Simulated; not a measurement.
**Is this TaSeS stable against decomposition?**

Method: DFT PBE, scalar-relativistic, plane waves, PAW. Settings: cutoff 420 eV, Γ-centred meshes spaced at most about 0.3 Å⁻¹, and about 0.25 Å⁻¹ or finer for metals (2π included), Gaussian smearing. No spin polarisation.

The zero of energy is the elements' standard structures at the same level; no fitted shifts are applied.

Temperature and zero-point effects are left out. The k mesh leaves some 4 meV/atom of noise in the energy of each metallic cell. Weakly bound directions are ill-defined at this level, which has no dispersion term (TaS2 R3m, TaSe2 P6_3/mmc). These runs have no spin–orbit coupling, which can matter for Ta. In TaSeS p3m1, TaS2 R3m an odd number of electrons in the primitive cell allows no gap without spin; a larger cell or a magnetic state could open one. A magnetic state wasn't ruled out in cells without spin, among them TaSeS p3m1. The reference forms of S and Se are held partly by dispersion forces, which this level lacks.

The competitors are the elements and 14 reference phases of this chemical system (from databases or known types, among them Ta27S50, Ta2S, Ta2Se, Ta2Se3, Ta3S2, Ta5S8, Ta6S, Ta7S12), relaxed at the same level; other known phases may be missing.

The candidate was reached from: Janus sheet of the YS2 type. This is a two-dimensional sheet: the third axis spans vacuum and isn't periodic.

```
Ta Se S
1.0
     3.44016    0.00000    0.00000
    -1.72008    2.97926    0.00000
     0.00000    0.00000   29.78516
Ta Se S
1 1 1
Direct
  0.00000 0.00000 0.28203
  0.66667 0.33333 0.33893
  0.33333 0.66667 0.23215
```

**Question.** Into what would it decompose?

**Answer.** Its formation energy is -0.914 eV/atom. The lowest competing mixture at this composition is this:

| phase | space group | source | share of atoms | ΔE_f (eV/atom) |
| --- | --- | --- | --- | --- |
| TaS2 | R3m (No. 160) | Materials Project | 0.5000 | -1.065 |
| TaSe2 | P6_3/mmc (No. 194) | Materials Project | 0.5000 | -0.821 |

The mixture lies at -0.943 eV/atom, and the candidate lies 29 meV/atom above it. The rivals are bulk phases, so the margin includes the cost of making a free sheet. Whether it is a true minimum wasn't tested by phonons.
